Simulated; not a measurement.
Computed with an electronic-structure code, DFT PBE, scalar-relativistic, plane waves, PAW. Settings: cutoff 420 eV, Γ-centred meshes spaced at most about 0.3 Å⁻¹, and about 0.25 Å⁻¹ or finer for metals (2π included), Gaussian smearing. No spin polarisation.

All energies are static (0 K, no zero-point motion).

Two relaxed structures of Hf3GeW:

A.

```
CELL_PARAMETERS angstrom
4.86370 0.00000 0.00000
0.00000 4.86370 0.00000
0.00000 0.00000 4.86370
ATOMIC_POSITIONS crystal
Hf 0.50000 0.50000 0.00000
Hf 0.00000 0.50000 0.50000
Hf 0.50000 0.00000 0.50000
Ge 0.50000 0.50000 0.50000
W 0.00000 0.00000 0.00000
```

B.

```
CELL_PARAMETERS angstrom
5.05190 0.00000 0.00000
0.00000 5.05190 0.00000
0.00000 0.00000 5.05190
ATOMIC_POSITIONS crystal
Hf 0.50000 0.50000 0.00000
Hf 0.00000 0.50000 0.50000
Hf 0.50000 0.00000 0.50000
Ge 0.00000 0.00000 0.00000
W 0.50000 0.50000 0.50000
```

Question: Which arrangement of the elements on these sites is preferred, and by what margin?

Answer: A is lower, by 112 meV/atom. The two share one framework of sites and differ in which element sits where. A has the antiperovskite type, space group Pm-3m (No. 221), 23.0 Å³/atom and no gap on its mesh; B has the antiperovskite type, space group Pm-3m (No. 221), 25.8 Å³/atom and no gap. Counting Hf or W atoms around Ge (for each partner element, those within 1.25 times its shortest distance or 1.15 times the sum of covalent radii, where it is the nearest in units of that sum or under 1.3; the shortest distance is added where it is long for a bond), A has Ge 6 and B has Ge 12 from 3.6 Å. The denser one is the lower, and pressure would at first widen the difference. Even the lower one lies +0.89 eV/atom against the reference forms of the elements (uncorrected), so neither is stable at this level. In A, around Hf lie 2 Ge at 2.43 Å, 4 W at 3.44 Å and 8 Hf at 3.44 Å; Ge has 6 Hf at 2.43 Å; W has 12 Hf at 3.44 Å. In B, Hf is surrounded by 2 W at 2.53 Å, 4 Ge at 3.57 Å and 8 Hf at 3.57 Å; Ge has 12 Hf at 3.57 Å; W has 6 Hf at 2.53 Å. Both come from invented guesses. The lowest form computed isn't among them: it has space group P-6m2 (No. 187), 22.2 Å³/atom and lies 0.52 eV/atom below the best shown.

These runs have no spin–orbit coupling, which can matter for Hf and W.
